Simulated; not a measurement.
`CC(C)(C)[O][Zn][F]` + HBr → `[F][Zn][Br]` + tert-butanol  (ligand exchange at a Zn–O bond)

Isolated molecules relaxed with PBE0-D4/def2-TZVP; ΔE leaves out vibrations. CCSD(T)/CBS is the MP2 limit (def2-TZVPP, def2-QZVPP) plus CCSD(T) − MP2 in def2-TZVPP, frozen cores. Functionals use def2-TZVPP. HSE06 is defined as in plane-wave codes. For Br outer-core shells are correlated without core-valence functions, which leaves a few kJ/mol of doubt a bond. Scalar relativity is left out up to krypton. One conformer a species, not always the lowest.

`CC(C)(C)[O][Zn][F]`:

```xyz
16

C     0.489   -1.643    0.462
C     0.043   -0.252    0.031
C     1.245    0.580   -0.397
C    -0.699    0.440    1.168
O    -0.828   -0.445   -1.069
Zn   -1.597    0.903   -1.906
F    -2.414    2.144   -2.814
H    -0.378   -2.243    0.744
H     1.171   -1.591    1.314
H     0.998   -2.144   -0.363
H     1.966    0.699    0.416
H     0.929    1.584   -0.703
H     1.749    0.106   -1.241
H    -1.586   -0.134    1.442
H    -1.019    1.444    0.863
H    -0.070    0.552    2.054
```

HBr:

```xyz
2

Br    0.449   -0.494   -0.243
H    -0.449    0.494    0.243
```

`[F][Zn][Br]`:

Cartesian coordinates in Å:
```
F -1.178 1.005 1.098
Zn -0.097 0.083 0.090
Br 1.275 -1.087 -1.188
```

`CC(C)(C)O`:

Z-matrix (Å, degrees):
```
C
C 1 1.523
H 1 1.093 2 111.3
H 1 1.092 2 110.2 3 120.5
H 1 1.095 2 110.7 3 -119.7
C 2 1.517 1 110.8 3 -61.9
C 2 1.523 1 110.7 3 61.4
O 2 1.426 1 109.7 3 -177.5
H 6 1.092 2 110.2 1 -178.1
H 6 1.092 2 110.2 1 -58.7
H 6 1.092 2 110.8 1 61.6
H 7 1.093 2 111.3 1 -61.3
H 7 1.092 2 110.2 1 178.2
H 7 1.095 2 110.7 1 58.4
H 8 0.961 2 108.1 1 -60.8
```

```csv
level,ΔE (eV)
PBE,-1.10
HSE06,-1.24
HF/def2-QZVPP,-1.51
SCS-MP2/def2-QZVPP,-1.14
```

(1) What does CCSD(T)/CBS give? (Estimate.)

Largest T1 diagnostic among the species: 0.015.

## Answers

(1) Computed: -1.17 eV. The listed levels differ from it by 0.07, -0.07, -0.34, 0.03 eV.

In def2-TZVPP, CCSD(T) changes the Hartree–Fock value by +0.43 eV (the triples alone add +0.06 eV) and MP2 by +0.44 eV. From r2SCAN to r2SCAN0 (25 % exact exchange), in def2-TZVPP and without D4, ΔE moves by −0.13 eV. At CCSD(T), def2-SVP lies +0.15 eV from the extrapolated value and def2-TZVPP +0.10 eV.

CCSD(T)/CBS has its own doubt, a few kJ/mol and more with outer-core shells, so smaller differences from it don't rank the levels.

Wall-clock times of runs on species here (2 to 16 atoms): PBE0-D4/def2-TZVPP single point (4 runs), 0.5 to 6 s each on 2 to 4 threads, plus one NVIDIA H100 GPU for one of the runs; CCSD(T)/def2-SVP single point (2 runs), 0.45 to 12 s each on 2 to 4 threads; CCSD(T)/def2-QZVPP single point, 6.5 s on 2 threads; PBE0-D4/def2-TZVP vibrational analysis (3 runs), 3.5 s to 4.9 min each on 2 to 4 threads, plus one NVIDIA H100 GPU for one of the runs; MP2/def2-QZVPP single point, 50 s on 4 threads; CCSD(T)/def2-TZVPP single point (2 runs), 0.89 s to 17 min each on 2 to 4 threads. They ran on AMD EPYC 7R13 or Arm Neoverse V1 (where recorded). Some hosts and some GPUs were shared, so the times are rough. The program was a development build.
